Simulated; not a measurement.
Trial structures of Sm2I: starts and ends

Theory: DFT PBE, scalar-relativistic, plane waves, PAW, and for the lanthanide a 4f-in-core norm-conserving potential. Settings: cutoff 690 eV, Γ-centred meshes spaced at most about 0.3 Å⁻¹, and about 0.25 Å⁻¹ or finer for metals (2π included), Gaussian smearing. No spin polarisation in the final relaxations.

Each guess was relaxed in cell and atoms at zero pressure, within the symmetry of its start. Temperature and zero-point effects are left out. Coordination counts I atoms around Sm (those within 1.25 times the shortest such distance or 1.15 times the sum of covalent radii, 1.27 where that leaves under three).

```
guess    made from  start group  V start (Å³/atom)                     end group  V end (Å³/atom)  coordination at the end  gap on mesh (eV)  E over the lowest end (meV/atom)
    1   CeCd2 type       P6/mmm               31.6                        P6/mmm             32.0                     Sm 6                 0                               754
    2   FeCl2 type         C2/m               32.4   P-3m1 (anti-cadmium iodide)             33.8                     Sm 3                 0                                 0
    3  random cell         R-3m               35.2                          R-3m             33.6                     Sm 3                 0                               254
    4   MgCl2 type         R-3m               29.6  R-3m (anti-cadmium chloride)             33.3                     Sm 3                 0                                 6
    5    Rb2S type        Fm-3m               34.4                             ?                ?                        ?                 ?                                 ?
```

Guess 5 as it starts:

```
Sm I
1.0
     0.00000    3.72314    3.72314
     3.72314    0.00000    3.72314
     3.72314    3.72314    0.00000
Sm I
2 1
Direct
  0.25000 0.25000 0.25000
  0.75000 0.75000 0.75000
  0.00000 0.00000 0.00000
```

Task: Fill in the missing row: what does this guess relax into, and where does it rank?

Result: It ends in the anti-fluorite type, space group Fm-3m (No. 225), with a = 7.345 Å, 33.0 Å³/atom and no gap. It lies 0.42 eV/atom over the lowest end, above guess 3 and below guess 1. Counting I atoms around Sm, this end has Sm 4 and the lowest (guess 2) has Sm 3.

```cif
data_structure
_symmetry_space_group_name_H-M 'Fm-3m'
_symmetry_Int_Tables_number 225
_cell_length_a 7.3445
_cell_length_b 7.3445
_cell_length_c 7.3445
_cell_angle_alpha 90.000
_cell_angle_beta 90.000
_cell_angle_gamma 90.000
_cell_volume 396.18
loop_
_atom_site_label
_atom_site_type_symbol
_atom_site_symmetry_multiplicity
_atom_site_Wyckoff_symbol
_atom_site_fract_x
_atom_site_fract_y
_atom_site_fract_z
_atom_site_occupancy
Sm1 Sm 8 c 0.25000 0.75000 0.75000 1
I1 I 4 a 0.00000 0.00000 0.00000 1
```

Energies over the elements count from the elements' standard structures at the same level, with no fitted energy shifts.

Task: Is the lowest end bound against the elements?

Result: Yes: its formation energy is −0.55 eV/atom. It lies below the elements, which doesn't yet make it stable against other compounds or structures.

The k mesh leaves some 4 meV/atom of noise in the energy of each metallic cell. These runs have no spin–orbit coupling, which can matter for I. In P-3m1, R-3m at 33.3 Å³/atom, R-3m at 33.6 Å³/atom, Fm-3m, P6/mmm an odd number of valence electrons (the lanthanide is held trivalent, its 4f shell in the core) allows no gap without spin; another valence of the lanthanide, a larger cell or a magnetic state could open one. A magnetic state wasn't ruled out in cells without spin, among them P-3m1, R-3m at 33.3 Å³/atom, R-3m at 33.6 Å³/atom, Fm-3m, P6/mmm. The reference form of I is held partly by dispersion forces, which this level lacks. Cells relaxed within their symmetry can be saddle points. A lower structure may well exist outside this small set. Some types were kept out of the candidates beforehand, so the set may lack a known form.

The lanthanide is trivalent by construction, without f bands, f moments or other valences. The reference runs of the other elements, and any phases without the lanthanide, used 420 eV, which shifts energies against them by under 10 meV/atom. The lanthanide's reference is the lowest of its hcp, dhcp and fcc cells.

Cost: 5 of the runs behind this (PBE cell relaxation; inputs of 3 atoms) needed 3 to 8.4 min of wall time each (median 6.4 min), on one thread of Intel Xeon at 2.5 GHz (Skylake/Cascade Lake). Launch command: `dft run input.yaml --threads 1 --pin off --max-ram 2560MiB --backend cpu --events-out ev --progress --plain --runs-dir out`. The hosts were shared, so the times are rough. The program was a development build.
